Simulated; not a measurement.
# CaZn2N2 (CaAl2Si2 type type): Wannier runs under varied settings

Which of these Wannier inputs for CaZn2N2 (CaAl2Si2 type type) end well? Each is run as it stands.

Method: plane waves, PAW; the settings change from run to run, as each input shows.

## Step 1: The starting structure

It takes space group P-3m1 (No. 164, trigonal). The conventional cell has a = 3.440 Å, b = 3.440 Å, c = 5.978 Å, α = 90.00°, β = 90.00°, γ = 120.00°. Ca (site symmetry -3m) has 6 N at 2.53 Å as nearest neighbours. Zn (site symmetry 3m) has 4 N at 2.07 to 2.25 Å as nearest neighbours. N (site symmetry 3m) is surrounded by 4 Zn at 2.07 to 2.25 Å and 3 Ca at 2.53 Å.

Coordinates:

```
Ca Zn N
1.0
     3.44021    0.00000    0.00000
    -1.72010    2.97931    0.00000
     0.00000    0.00000    5.97789
Ca Zn N
1 2 2
Direct
  0.00000 0.00000 0.00000
  0.33333 0.66667 0.63828
  0.66667 0.33333 0.36172
  0.33333 0.66667 0.26129
  0.66667 0.33333 0.73871
```

Cell and atoms come from an earlier r2SCAN relaxation.

## Step 2: Run 1

File input.yaml:

```yaml
crystal:
  lattice:
    - [3.4402063157, 0.0, 0.0]
    - [-1.7201031579, 2.9793060637, 0.0]
    - [0.0, 0.0, 5.9778850857]
  atoms:
    - { symbol: Ca, position: [0.0, 0.0, 0.0] }
    - { symbol: Zn, position: [0.3333333333, 0.6666666667, 0.6382788272] }
    - { symbol: Zn, position: [0.6666666667, 0.3333333333, 0.3617211728] }
    - { symbol: "N", position: [0.3333333333, 0.6666666667, 0.2612936893] }
    - { symbol: "N", position: [0.6666666667, 0.3333333333, 0.7387063107] }
kpoints:
  mp_grid: { grid: [6, 6, 4] }
  band_path:
    path:
      - [[0.0, 0.0, 0.0], [0.5, -5.308836174039e-17, -2.248910955113e-18], [0.3333333333333, 0.3333333333333, -2.99854794015e-18], [0.0, 0.0, 0.0], [-5.264565557177e-36, 1.756029396821e-35, 0.5], [0.5, -5.327439496205e-17, 0.5], [0.3333333333333, 0.3333333333333, 0.5], [-5.264565557177e-36, 1.756029396821e-35, 0.5]]
      - [[0.5, -5.327439496205e-17, 0.5], [0.5, -5.308836174039e-17, -2.248910955113e-18]]
      - [[0.3333333333333, 0.3333333333333, 0.5], [0.3333333333333, 0.3333333333333, -2.99854794015e-18]]
    npoints: 10
hamiltonian:
  xc: pbe
scf:
  occupations: { method: fixed }
  n_extra_bands: 6
output:
  forces: false
  stress: false
  eigenvalues: true
  wannier:
    kmesh: [3, 3, 3]
    projections: [{ species: "N", l: s, shell: 2 }, { species: "N", l: p, shell: 2 }]
    minimise: true
    write_hr: true
    conv_tol: 1.0e-08
    max_iter: 1000
  write_density: true
  write_potential: true
  elf: true
  volumetric_format: npy
```

Run with:

```
$ dft run input.yaml --threads 4 --pin off --max-ram 5529MiB --backend cpu --events-out ev --progress --plain --runs-dir out
```

Output, cut to the lines that bear on the results:

```text
Warning: RAYON_NUM_THREADS=4 ignored (pool sized by the plan → 4); use --threads N
scf.n_extra_bands = 6 over 22 filled bands (N_el = 44.0): the run solves 28 bands
[...]
Pseudopotentials: kind: paw
Pseudopotential: Ca, paw, valence charge 10, recommended cutoff 420 eV (normal), Ca.paw
Pseudopotential: Zn, paw, valence charge 12, recommended cutoff 420 eV (normal), Zn.paw
Pseudopotential: N, paw, valence charge 5, recommended cutoff 420 eV (normal), N.paw
Functional definition: PBE
[...]
Crystal: 5 atoms, lattice volume = 61.270 Å³
Basis set: ecut = 420 eV, 1159 PW (Γ)
Bands: 28, of which v1, the nominal top of the filled ones, is band 22 counted from 1 (21 counted from 0)
Symmetry: 12 space group operations
Space group: P-3m1 (ITA 164), of the structure as read, at distance tolerance 3.9e-5 Å
k-points: 24 of 144
[...]
SCF iter   1: F=—  HF=-9224.725176 eV  |F-HF|=—  |Δ(HF+E_count)|=         —  Δρ=1.64e-3  dr2=5.38e-3  ethr=1.77e-3  ⟨swp⟩=4.5  Hψ=2729  notcnv=0  defer=68
[...]
SCF iter   7: F=-9224.725231 eV  HF=-9224.725231 eV  |F-HF|=1.36e-8  |Δ(HF+E_count)|=   4.02e-7  Δρ=5.34e-6  dr2=1.74e-8  ethr=2.27e-10  ⟨swp⟩=7.3  Hψ=3256  notcnv=0
[...]
NSCF: frozen V_eff on 93 k-points
NSCF: frozen V_eff on 10 k-points
the Wannier pass solved 10 of the 27 points of its mesh, and has the states at the others by symmetry: states obtained by the crystal's operations at points that were solved too leave a residual of 2.64e-13 eV (read by the count's bands and the next), within 1.67e-5 eV
SCF converged after 7 iterations
Free energy (F): -9224.725231 eV
[...]
E sigma→0 (E₀):  -9224.725231 eV
Fermi energy:    10.536425 eV
[...]
--- Band table (eV; the first three rows and the last of 24) ---
  k-point 0: bands = ["-28.9147", "-10.1750", "-9.7993", "-9.7993", "-4.0803", "-2.8282", "3.5996", "3.5996", "3.7468", "3.7468", "4.0173", "4.2148", "4.2148", "4.3267", "4.7484", "4.7484", "5.1951", "9.5608", "9.5608", "10.3498", "10.5364", "10.5364", "11.2906", "13.7979", "14.4478", [...]
Wannier search: line search 1 of at most 1000: gauge-dependent spread (as the search counts it) 1.8994423 Å², largest recent change 2.9e-1 Å² and fall left 3.6e-2 Å² against conv_tol 1.0e-8 Å², 0 stops escaped
```

Wall time 3 s (4 threads of Arm Neoverse N1, shared host); peak memory 0.36 GiB.

wannier.win names the bands that the functions span: 5-6, combinations of 7-22 (counted from 1; 22 are filled). Combinations are drawn from entangled bands, so such a model needn't follow any one band.

The head of wannier.spreads.toml:

```toml
omega_i_ang2 = 11.970839236879996
omega_d_ang2 = 0.017243105652722322
omega_od_ang2 = 1.0570619493974702
omega_total_ang2 = 13.045144291930189
least_projectability = 0.6594822771009052
b_vectors_match_mmn = true
n_iter = 33
converged = true
rejected_fitted_steps = 0
```

The functions (centres in Å, on-site energies from the top of the filled bands):

```
n       x      y      z  spread (Å²)  on-site (eV)  nearest atoms  distance (Å)
1   0.000  1.986  1.304        1.824        -5.473             N4          0.26
2   1.720  0.993  4.674        1.824        -5.473             N5          0.26
3  -0.385  1.764  1.810        1.566        -5.187             N4          0.51
4   0.385  1.764  1.810        1.566        -5.187             N4          0.51
5   0.000  2.431  1.810        1.566        -5.187             N4          0.51
6   2.105  1.216  4.168        1.566        -5.187             N5          0.51
7   1.335  1.216  4.168        1.566        -5.187             N5          0.51
8   1.720  0.548  4.168        1.566        -5.187             N5          0.51
```

Along the path each interpolated band stays within 0.04, 0.06, 0.25, 0.34, 0.26, 0.31, 0.13, 0.11 eV of the nearest computed level, from the lowest band up.

## Step 3: Run 2

Edit input.yaml of step 2 so:

```diff
@@ -29,4 +29,4 @@
   wannier:
-    kmesh: [3, 3, 3]
-    projections: [{ species: "N", l: s, shell: 2 }, { species: "N", l: p, shell: 2 }]
+    kmesh: [6, 6, 4]
+    projections: [{ species: "N", l: p, shell: 2 }]
     minimise: true
@@ -35,5 +35 @@
     max_iter: 1000
-  write_density: true
-  write_potential: true
-  elf: true
-  volumetric_format: npy
```

Run with:

```
$ dft run input.yaml --threads 4 --pin off --max-ram 5529MiB --backend cpu --events-out ev --progress --plain --runs-dir out
```

Output:

```text
Warning: RAYON_NUM_THREADS=4 ignored (pool sized by the plan → 4); use --threads N
scf.n_extra_bands = 6 over 22 filled bands (N_el = 44.0): the run solves 28 bands
Engine: dft, aarch64-unknown-linux-gnu
[... 5 set-up lines as earlier in the session ...]
  parameter kappa = 0.804
  parameter beta = 0.06672455060314922
  exchange = pbe_x(kappa = kappa, mu = beta*pi^2/3)
  correlation = pbe_c(beta = beta)
Crystal: 5 atoms, lattice volume = 61.270 Å³
Basis set: ecut = 420 eV, 1159 PW (Γ)
Bands: 28, of which v1, the nominal top of the filled ones, is band 22 counted from 1 (21 counted from 0)
[... 2 set-up lines as earlier in the session ...]
k-points: 24 of 144
Non-local potential: Ca, projectors of the file, l = 0: 3, l = 1: 2, l = 2: 2
Non-local potential: Zn, projectors of the file, l = 0: 2, l = 1: 2, l = 2: 3, l = 3: 1
Non-local potential: N, projectors of the file, l = 0: 2, l = 1: 2, l = 2: 1
PAW form: soft (Blöchl's): semilocal exchange-correlation on the pseudo side does not see the compensation charge
PAW one-centre angular grid: Ca, 110 points (default); XC on 64 Gauss nodes
PAW one-centre angular grid: Zn, 590 points (default); XC on 64 Gauss nodes
PAW one-centre angular grid: N, 110 points (default); XC on 64 Gauss nodes
Initial density: superposition of atomic densities (neutral atoms: chi_scale 0, normalization atom), corrected by the library's trained network
Initial wavefunctions: pseudopotential atomic-orbital guess
Functional: x = pbe(κ = 0.804, μ = 0.2195149727645171), c = pbe(β = 0.06672455060314922)
SCF iter   1: F=—  HF=-9224.725176 eV  |F-HF|=—  |Δ(HF+E_count)|=         —  Δρ=1.64e-3  dr2=5.38e-3  ethr=1.77e-3  ⟨swp⟩=4.5  Hψ=2729  notcnv=0  defer=68
preconditioner: auto → Resta (q_TF=auto, 2.582 Å⁻¹)  ε∞=6.6  [insulator: Δε(μ)=0.754 eV  Ē_g=12.982 eV  n_scr=22 (ndim 8)  ℏωp=30.7 eV  f_vac=0.000  ε∞_Penn≈6.6]
SCF iter   2: F=—  HF=-9224.725233 eV  |F-HF|=—  |Δ(HF+E_count)|=   5.72e-5  Δρ=1.16e-3  dr2=6.09e-4  ethr=1.22e-5  ⟨swp⟩=2.0  Hψ=1179  notcnv=0  defer=96
SCF iter   3: F=—  HF=-9224.725209 eV  |F-HF|=—  |Δ(HF+E_count)|=   2.47e-5  Δρ=4.15e-4  dr2=7.54e-5  ethr=1.38e-6  ⟨swp⟩=2.0  Hψ=1079  notcnv=0  defer=96
SCF iter   4: F=—  HF=-9224.725227 eV  |F-HF|=—  |Δ(HF+E_count)|=   1.89e-5  Δρ=2.08e-4  dr2=2.08e-5  ethr=1.71e-7  ⟨swp⟩=2.0  Hψ=994  notcnv=0  defer=53
SCF iter   5: F=—  HF=-9224.725231 eV  |F-HF|=—  |Δ(HF+E_count)|=   3.79e-6  Δρ=8.87e-5  dr2=4.80e-6  ethr=4.74e-8  ⟨swp⟩=2.0  Hψ=1022  notcnv=0  defer=58
SCF iter   6: F=—  HF=-9224.725231 eV  |F-HF|=—  |Δ(HF+E_count)|=   4.75e-7  Δρ=3.31e-5  dr2=6.18e-7  ethr=1.09e-8  ⟨swp⟩=2.0  Hψ=1022  notcnv=0  defer=68
SCF iter   7: F=-9224.725231 eV  HF=-9224.725231 eV  |F-HF|=1.36e-8  |Δ(HF+E_count)|=   4.02e-7  Δρ=5.34e-6  dr2=1.74e-8  ethr=2.27e-10  ⟨swp⟩=7.3  Hψ=3256  notcnv=0
SCF 1 converged in 7 iterations: F = -9224.725231 eV  dr2 = 1.74e-8
NSCF: frozen V_eff on 93 k-points
NSCF: frozen V_eff on 27 k-points
the Wannier pass solved 27 of the 144 points of its mesh, and has the states at the others by symmetry: states obtained by the crystal's operations at points that were solved too leave a residual of 4.64e-13 eV (read by the count's bands and the next), within 1.11e-5 eV
SCF converged after 7 iterations
Free energy (F): -9224.725231 eV
Harris-Foulkes:  -9224.725231 eV  (|F-HF|=1.36e-8)
Internal energy: -9224.725231 eV  (E = F + TS)
E sigma→0 (E₀):  -9224.725231 eV
Fermi energy:    10.536425 eV
--- Per-component energies (eV) ---
  E_band       = 49.490232
  E_kinetic    = 801.978238
  E_local      = -4192.956556  (includes V_loc(G=0)·N_el)
  E_nonlocal   = 1383.496310
  E_hartree    = 1691.301430
  E_xc         = -534.296570
  E_vxc        = -431.421647  (∫ρ·V_xc dr)
  E_paw        = -4767.217421  (= ΣΔE_a)
  E_vpaw       = -894.210477  (= ΣTr[D̂ρ^β])
  E_aug_tail   = -0.000609  (compensation charges beyond the density's cutoff)
  E_ewald      = -3607.030054
  E_smearing   = -0.000000  (= −TS)
  E_closure    = -0.000000  (closes the sum)
  Σ components = -9224.725231   (vs F -9224.725231, Δ=0.00e0)
--- Band table (eV; the first three rows and the last of 24) ---
  k-point 0: bands = ["-28.9147", "-10.1750", "-9.7993", "-9.7993", "-4.0803", "-2.8282", "3.5996", "3.5996", "3.7468", "3.7468", "4.0173", "4.2148", "4.2148", "4.3267", "4.7484", "4.7484", "5.1951", "9.5608", "9.5608", "10.3498", "10.5364", "10.5364", "11.2906", "13.7979", "14.4478", "15.4864", "15.4864", "16.5625"]
  k-point 1: bands = ["-28.9147", "-10.1811", "-9.7993", "-9.7993", "-3.9194", "-3.0128", "3.5827", "3.5827", "3.7477", "3.7607", "3.7607", "4.2282", "4.2282", "4.4813", "4.7366", "4.7366", "5.5472", "9.4705", "9.6810", "9.6810", "10.3664", "10.3664", "12.2497", "13.6027", "14.6355", "15.4402", "15.4402", "16.7978"]
  k-point 2: bands = ["-28.9147", "-10.1871", "-9.7993", "-9.7993", "-3.6226", "-3.3328", "3.5679", "3.5679", "3.6046", "3.7735", "3.7735", "4.2415", "4.2415", "4.5221", "4.7246", "4.7246", "5.9422", "8.8760", "9.9594", "9.9594", "10.0417", "10.0417", "13.0487", "13.3283", "14.7721", "15.3920", "15.3920", "16.8383"]
  k-point 23: bands = ["-28.8517", "-10.1484", "-10.1484", "-9.9774", "-2.7324", "-2.7324", "3.7911", "3.7911", "3.8628", "4.0540", "4.1670", "4.2671", "4.2671", "4.5756", "4.8577", "4.8577", "5.9943", "5.9943", "6.5462", "8.1335", "8.7882", "8.7882", "14.5172", "14.5172", "16.3898", "16.4551", "16.5920", "16.5920"]
Wannier search: line search 1 of at most 1000: gauge-dependent spread (as the search counts it) 0.3665014 Å², largest recent change 3.3e-2 Å² and fall left 3.9e-5 Å² against conv_tol 1.0e-8 Å², 0 stops escaped
```

Wall time 4 s (4 threads of Arm Neoverse N1, shared host); peak memory 0.36 GiB.

wannier.win names the bands that the functions span: combinations of 7-22 (counted from 1; 22 are filled). Combinations are drawn from entangled bands, so such a model needn't follow any one band.

The head of wannier.spreads.toml:

```toml
omega_i_ang2 = 14.898571898901878
omega_d_ang2 = 0.023898132215683834
omega_od_ang2 = 0.34177618788908526
omega_total_ang2 = 15.264246219006647
least_projectability = 0.6023346202306002
b_vectors_match_mmn = true
n_iter = 25
converged = true
rejected_fitted_steps = 0
```

The functions (centres in Å, on-site energies from the top of the filled bands):

```
n       x      y      z  spread (Å²)  on-site (eV)  nearest atoms  distance (Å)
1  -0.007  1.982  1.719        2.502        -2.411             N4          0.16
2   0.077  1.869  1.696        2.565        -2.582             N4          0.19
3  -0.067  2.109  1.696        2.565        -2.581             N4          0.19
4   1.713  0.997  4.259        2.502        -2.411             N5          0.16
5   1.797  1.110  4.282        2.565        -2.582             N5          0.19
6   1.654  0.870  4.282        2.565        -2.581             N5          0.19
```

Along the path each interpolated band stays within 0.11, 0.15, 0.08, 0.12, 0.02, 0.03 eV of the nearest computed level, from the lowest band up.

## Step 4: How the runs ended

| run | settings | ended | result | time |
| --- | --- | --- | --- | --- |
| 1 | PBE, 8 functions, 3×3×3 | converged | spread 13.05 Å² | 3 s |
| 2 | PBE, 6 functions, 6×6×4 | converged | spread 15.26 Å² | 4 s |

**Reading.** 2 converged. Over the sound inputs the mean spread of a function spans 1.63 to 2.54 Å². These values shouldn't be quoted for the material: the settings weren't chosen for accuracy.
